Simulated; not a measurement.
**FrI in the zincblende structure**

The computed numbers are results of PBE, scalar-relativistic (no spin polarisation) in a plane-wave PAW code at 600 eV, Γ-centred 8×8×8 mesh, 0.05 eV Gaussian smearing. The datasets are the program's generated set soft_2.

```
CELL_PARAMETERS angstrom
0.00000 4.45182 4.45182
4.45182 0.00000 4.45182
4.45182 4.45182 0.00000
ATOMIC_POSITIONS crystal
Fr 0.00000 0.00000 0.00000
I 0.25000 0.25000 0.25000
```

This is a trial structure made by placing the elements on a prototype's sites, so it needn't be the stable form.

The geometry was relaxed with PBE and stays fixed; the gap of the first row includes a band path, the others are on their meshes. A negative pressure means that the level wants a smaller cell.

```csv
level,k-mesh,gap (eV),P (GPa),rough cost (core-min)
PBE,8×8×8,3.42,0.0,–
```

And under r²SCAN (8×8×8): gap, pressure?

Gap 3.99 eV, pressure 0.0 GPa; cost of the order of 70 core-seconds.

What do the gap and the pressure become under PBE with spin–orbit coupling (8×8×8)?

Gap 3.19 eV, pressure 0.0 GPa; cost about 4 core-minutes.

And under PBEsol (8×8×8): gap, pressure?

Gap 3.49 eV, pressure -0.4 GPa; cost about 40 core-seconds.

And under LDA (8×8×8): gap, pressure?

Gap 3.22 eV, pressure -0.7 GPa; cost about 30 core-seconds.

**Why the levels differ.**

To first order a pressure P at this geometry moves the equilibrium volume by ΔV/V ≈ P/B0, with B0 = 5.3 GPa from PBE's equation of state: PBE with spin–orbit coupling −0.03/5.3 = −0.5 %, about 87.8 Å³/atom; r²SCAN −0.02/5.3 = −0.3 %, about 87.9 Å³/atom; PBEsol −0.35/5.3 = −6.6 %, about 82.4 Å³/atom (from 88.23). These are estimates, not relaxations, and those over 6 % overshoot where the cell shrinks, since it stiffens.

The pressures rise from LDA over PBEsol to PBE. The gradient terms favour an uneven density and so weaken the binding; PBEsol's are smaller than PBE's, and LDA has none.

Spin–orbit coupling narrows the gap on the mesh by 0.24 eV: it mixes and splits the levels near the band edges, and the outer parts move into the gap.

Semilocal functionals underestimate band gaps, commonly by a third or more.

Pressures are a third of the stress tensor's trace; costs are rough, on shared cores.
